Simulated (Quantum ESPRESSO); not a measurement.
Runs of Quantum ESPRESSO 7.5 on CuF3. The structure is cubic, space group Pm-3m (No. 221). Conventional cell: a = 3.765 Å, b = 3.765 Å, c = 3.765 Å, α = 90.00°, β = 90.00°, γ = 90.00°. Cu (site symmetry m-3m) has 6 F at 1.88 Å as nearest neighbours. Around F (site symmetry 4/mmm) lie 2 Cu at 1.88 Å. The cell comes from a database or a generator and needn't be the stable form of this composition.

```tsv
task	level	potentials or basis	U	cell	k mesh	cutoff (eV)	start of the occupations	hubbard projectors	mixing beta	form of the LDA correlation	gap on the mesh (eV)	pressure (GPa)	largest force (eV/Å)
single point	PBEsol+U	GBRV 1.5 PBEsol	Cu d U = 8 eV	atoms moved at random, drawn with an rms of 0.1 Å	4 × 4 × 4	762	default	atomic	0.3	-	none	1.7	2.05
single point	RPBE	SSSP 1.3 efficiency PBE	-	atoms moved at random, drawn with an rms of 0.02 Å	5 × 5 × 5	748	-	-	0.5	-	none	5.8	0.33
phonons	LDA	GBRV 1.5 LDA	-	as given	2 × 2 × 2	762	-	-	0.5	PZ81	none	-9.4	-
phonons	LDA	GBRV 1.5 LDA	-	as given	4 × 4 × 4	762	-	-	0.5	PZ81	none	(a)	-
```

Alike in all rows: no spin polarisation; smearing fermi-dirac 0.05 eV; the mesh is coarse, so values aren't converged.

Question: Estimate the missing entries.

Answer: (a) -6.6.

Caveats: some runs use coarse meshes; the run has no spin polarisation; semilocal functionals often make such compounds metallic where correlation or magnetic order opens a gap, which also shifts bond lengths (some runs); the mesh is thin for the phonons of a metal (some runs); the cell is more than 3 GPa from zero pressure, which shifts response properties (some runs); U without spin polarisation on a metal has little footing (some runs); the potentials were made for another functional, which shifts forces and pressure (some runs).

A gap of «none» marks a metal or a gap under the smearing width.

The runs don't all hold the same shells in valence.

Wall time of the runs: RPBE single point (4 atoms), 65 s on one thread of Intel Xeon Platinum 8488C (Sapphire Rapids); PBEsol+U single point (4 atoms), 68 s on one thread of Intel Xeon Platinum 8488C (Sapphire Rapids); LDA phonon run (2 runs), 8.7 to 18 min each on one thread of Intel Xeon at 2.5 GHz (Skylake/Cascade Lake). The times give a sense of scale, and aren't a controlled comparison. The hosts were shared with other jobs.
